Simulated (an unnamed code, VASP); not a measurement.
**CdTe in VASP and in the unnamed code**

INCAR

```
PREC = Accurate
ENCUT = 600
EDIFF = 1E-6
ISMEAR = -1
SIGMA = 0.05
LREAL = F
LASPH = T
NELM = 100
ALGO = Normal
ISIF = 3
LWAVE = F
LCHARG = F
GGA = PE
IBRION = 2
NSW = 60
EDIFFG = -0.005
```

The input KPOINTS:

```
regular mesh
0
Gamma
  11 11 11
```

POSCAR

```
CdTe
1.0
    3.3465029723      0.0000000000      0.0000000000
    0.0000000000      3.3465029723      0.0000000000
    0.0000000000      0.0000000000      3.3465029723
Cd Te
1 1
Direct
    0.0000000000      0.0000000000      0.0000000000
    0.5000000000      0.5000000000      0.5000000000
```

Input for the unnamed code:

```yaml
crystal:
  lattice:
    - [3.3465029723, 0.0, 0.0]
    - [0.0, 3.3465029723, 0.0]
    - [0.0, 0.0, 3.3465029723]
  atoms:
    - { symbol: Cd, position: [0.0, 0.0, 0.0] }
    - { symbol: Te, position: [0.5, 0.5, 0.5] }
kpoints:
  mp_grid: { grid: [11, 11, 11] }
scf:
  occupations: { method: fermi_dirac, width: 0.05 }
hamiltonian:
  xc: pbe
  pseudopotentials: { kind: paw }
output:
  forces: true
  stress: true
relax:
  f_tol: 0.005
  max_steps: 40
  cell: {}
```

Alike in both runs: task relaxation of cell and atoms; functional PBE; k mesh 11 × 11 × 11; occupations fermi-dirac, width 0.05 eV; no spin polarisation.

|  | VASP | unnamed code |
| --- | --- | --- |
| version | VASP 6.6.1 | unnamed code |
| potentials or method | VASP PAW PBE potentials, release 64 (Cd, Te) | PAW with the unnamed code's default frozen-core files, scalar-relativistic |
| plane-wave cutoff (eV) | 600 | 420 |
| valence electrons in the cell | 18 | 36 |

|  | VASP | unnamed code | unnamed code less VASP |
| --- | --- | --- | --- |
| relaxed volume (Å³/atom) | 27.20 | 27.13 | -0.073 |
| relaxed cell length with the largest relative difference (Å) | 3.789 | 3.786 | -0.0034 |
| energy change over the relaxation (meV/atom) | -775 | -759 | +16.5 |

The two sets of potentials don't hold the same shells in valence.

Caveats: the volume moved by over 15 % (VASP). The runs have no spin-orbit coupling, so splittings on Te are missing.

Time and hardware:

|  | VASP | unnamed code |
| --- | --- | --- |
| wall time | not given | 12 s |
| run on | 1 core | 1 thread |
| processor | AMD EPYC 7R43 (Zen 3) | Intel Xeon 6975P-C (Granite Rapids) |
| launch command | `mpirun -np 1 vasp_std > vasp.out` | `dft run input.yaml --threads 1 --pin off --max-ram 2048MiB --backend cpu --events-out ev --progress --plain --runs-dir out` |

Each time is that of a single run on a host shared with other jobs, which can slow it. The unnamed code's time covers its whole relaxation, of 10 steps. The unnamed code was a development build. These times show the scale of the cost.
